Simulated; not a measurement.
Method: DFT PBE, scalar-relativistic, plane waves, PAW. Settings: cutoff 420 eV, Γ-centred meshes spaced at most about 0.3 Å⁻¹, and about 0.25 Å⁻¹ or finer for metals (2π included), Gaussian smearing. No spin polarisation.

All energies are static (0 K, no zero-point motion).

Two forms of Rb2Se3I were relaxed alike.

A.

```cif
data_structure
_symmetry_space_group_name_H-M 'Pmm2'
_symmetry_Int_Tables_number 25
_cell_length_a 4.8517
_cell_length_b 4.8759
_cell_length_c 10.5064
_cell_angle_alpha 90.000
_cell_angle_beta 90.000
_cell_angle_gamma 90.000
_cell_volume 248.54
loop_
_atom_site_label
_atom_site_type_symbol
_atom_site_symmetry_multiplicity
_atom_site_Wyckoff_symbol
_atom_site_fract_x
_atom_site_fract_y
_atom_site_fract_z
_atom_site_occupancy
Rb1 Rb 1 a 0.00000 0.00000 0.04862 1
Rb2 Rb 1 b 0.00000 0.50000 0.49007 1
Se1 Se 1 d 0.50000 0.50000 0.82191 1
Se2 Se 1 d 0.50000 0.50000 0.04316 1
Se3 Se 1 c 0.50000 0.00000 0.74881 1
I1 I 1 c 0.50000 0.00000 0.34743 1
```

B.

```cif
data_structure
_symmetry_space_group_name_H-M 'C2'
_symmetry_Int_Tables_number 5
_cell_length_a 6.0817
_cell_length_b 12.3211
_cell_length_c 7.3680
_cell_angle_alpha 90.000
_cell_angle_beta 92.327
_cell_angle_gamma 90.000
_cell_volume 551.64
loop_
_atom_site_label
_atom_site_type_symbol
_atom_site_symmetry_multiplicity
_atom_site_Wyckoff_symbol
_atom_site_fract_x
_atom_site_fract_y
_atom_site_fract_z
_atom_site_occupancy
Rb1 Rb 2 b 0.50000 0.02124 0.50000 1
Rb2 Rb 2 a 0.00000 0.19141 0.00000 1
Se1 Se 2 b 0.00000 0.20549 0.50000 1
Se2 Se 4 c 0.34864 0.29857 0.59861 1
I1 I 2 a 0.50000 0.00441 0.00000 1
```

Question: Which form is favoured at zero pressure, and by what margin per atom?

Answer: B is lower, by 80 meV/atom. A has space group Pmm2 (No. 25), 41.4 Å³/atom and no gap on its mesh; B has space group C2 (No. 5), 46.0 Å³/atom and no gap. Counting I or Se atoms around Rb (for each partner element, those within 1.25 times its shortest distance or 1.15 times the sum of covalent radii, where it is the nearest in units of that sum or under 1.3; a plus sign parts groups by distance over the sum of covalent radii; a slash parts the counts of unlike sites), A has Rb 12/4+6+2 and B has Rb 7/9. A and B both hold Se–Se chains. The lower one is the more open, so pressure narrows the difference. In A, around Rb on its first site lie 4 Se at 3.44 Å, 2 I at 3.97 Å, 2 Se at 3.98 Å and 4 Se at 4.18 Å; Se on its first site is surrounded by 1 Se at 2.32 Å, 2 Se at 2.56 Å and 6 Rb at 4.18–4.25 Å; around I lie 6 Rb at 3.75–3.97 Å and 3 Se at 4.02–4.22 Å; 3 more sites not described. In B, around Rb on its first site lie 7 Se at 3.52–3.89 Å and 2 I at 3.69 Å; around Se on a site of symmetry 2 lie 2 Se at 2.49 Å and 5 Rb at 3.69–3.89 Å; around I lie 5 Rb at 3.69–3.86 Å; 2 more sites not described. Both come from invented guesses.

Spin–orbit coupling, which can matter for I, is left out. In Pmm2, C2 an odd number of electrons in the primitive cell allows no gap without spin; a larger cell or a magnetic state could open one. A magnetic state wasn't ruled out in cells without spin, among them Pmm2, C2. Cells relaxed within their symmetry can be saddle points.
